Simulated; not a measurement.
# What DFT gives for LiCuO₂

```
Li O Cu
1.0
     2.96960    1.28459    0.00000
     2.91931    0.00000   -4.90361
    -0.05029    3.85377   -4.90361
Li O Cu
2 4 2
Direct
  0.25000 0.25000 0.25000
  0.75000 0.75000 0.75000
  0.00010 0.88940 0.33330
  0.50010 0.38940 0.83330
  0.49990 0.61060 0.16670
  0.99990 0.11060 0.66670
  0.00000 0.00000 0.00000
  0.50000 0.50000 0.50000
```

The numbers come from plane-wave PAW DFT: r2SCAN, no spin polarisation, 500 eV, 6×5×4 Γ-centred k points, fermi-dirac occupations (width 0.0125 eV). Nothing was relaxed.

How is the charge shared?

Bader charges in e: Li +0.91, Cu +1.34, O -1.12. In the mean Cu gives up most and O takes most.

Is there a gap, and of what kind?

The gap is 1.21 eV, indirect (the least direct gap found is 1.66 eV).

What do density and ELF say about some of the short contacts?

O–Cu at 1.72 Å: least valence density 1.19 e/Å³ and ELF 0.32 there. Li–O at 2.21 Å: least valence density 0.09 e/Å³ and ELF 0.01 there, a closed-shell (ionic or weak) contact. Li–Li at 2.57 Å: least valence density 0.03 e/Å³ and ELF 0.02 there, so no covalent bond. These are pseudo-fields; inside the PAW spheres they differ from the all-electron ones.

Is it stable against the elements?

-1.11 eV an atom against the elements' usual phases (free molecules for gases, crystals otherwise, with no correction for O₂ or N₂), so it is bound against them; other compounds may still compete. Relaxing would lower it.

Which orbitals make up the band edges?

Within 0.7 eV of the edges, the states project mainly on O p (62 %) and Cu d (35 %) below the gap and on O p (48 %) and Cu d (42 %) above it.

Which atom feels the largest force, and which way?

The largest is on O5 (and as large on other atoms): 3.87 eV/Å, components (0.96, 0.00, 3.75). It makes 132° with the line to a nearest neighbour, Cu7 at 1.72 Å.

What does the stress say?

The pressure is 21.7 GPa (compression positive), so with the atoms held at these fractions the cell would first expand; the forces are large, so a full relaxation may end otherwise. The principal stresses -2.6, 26.5, 41.2 GPa differ, so its shape would change too.

Origin: a known structure type with other elements, at an estimated volume, so it need not be a known compound. Caveats: atoms or cell far from equilibrium.

Timing: the run behind this (8 atoms in its input) took 98 s (wall time) on one thread (processor not recorded). The program was a development build.
